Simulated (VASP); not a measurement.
Crystal: GdN.

```
Gd N
1.0
     2.56000   -2.56000    0.00000
     2.56000    2.56000    0.00000
     0.00000    0.00000    5.12000
Gd N
2 2
Direct
  0.00000 0.00000 0.00000
  0.50000 0.50000 0.50000
  0.50000 0.50000 0.00000
  0.00000 0.00000 0.50000
```

The cell comes from a database or a generator and needn't be the stable form of this composition.

Base run:

* Program: VASP 6.6.1
* Functional: r2SCAN
* Potentials or basis: VASP PAW PBE potentials, release 64 (Gd, N)
* Cutoff: 520 eV
* k mesh: 8 × 8 × 6
* Occupations: fermi-dirac, width 0.05 eV
* Spin: collinear spin, ferromagnetic start
* Starting moments: [7.0, 7.0, 0.0, 0.0] μB

Its results: band gap on the k mesh none (metal or under the smearing width); pressure -11.6 GPa; net moment 14.00 μB per cell; site moments Gd +6.79; N -0.12 μB.

Question: The run is repeated on the same cell with these changes: spin from collinear spin, ferromagnetic start to collinear spin, antiferromagnetic start; moments at the start from [7.0, 7.0, 0.0, 0.0] to [7.0, -7.0, 0.0, 0.0]. What comes out?

Answer: Band gap on the k mesh 0.46 eV; pressure -11.5 GPa; net moment 0.00 μB per cell; site moments Gd +6.77, -6.77; N -0.04, +0.04 μB.

Caveats: the PAW data sets were made with another functional, which shifts forces and pressure a little; spin-orbit coupling is left out, which moves the levels of the heavy elements; without U or exact exchange the f levels are misplaced, which can shift volumes.

A k mesh can miss the band edges.

Timing: of two timed runs behind this (r2SCAN single point; inputs of 4 atoms), the shorter took 53 min of wall time and the longer 55 min, on one MPI rank of Intel Xeon Platinum 8488C (Sapphire Rapids). Launch command: `mpirun -np 1 vasp_std > vasp.out`. The hosts were shared, so the times are rough.
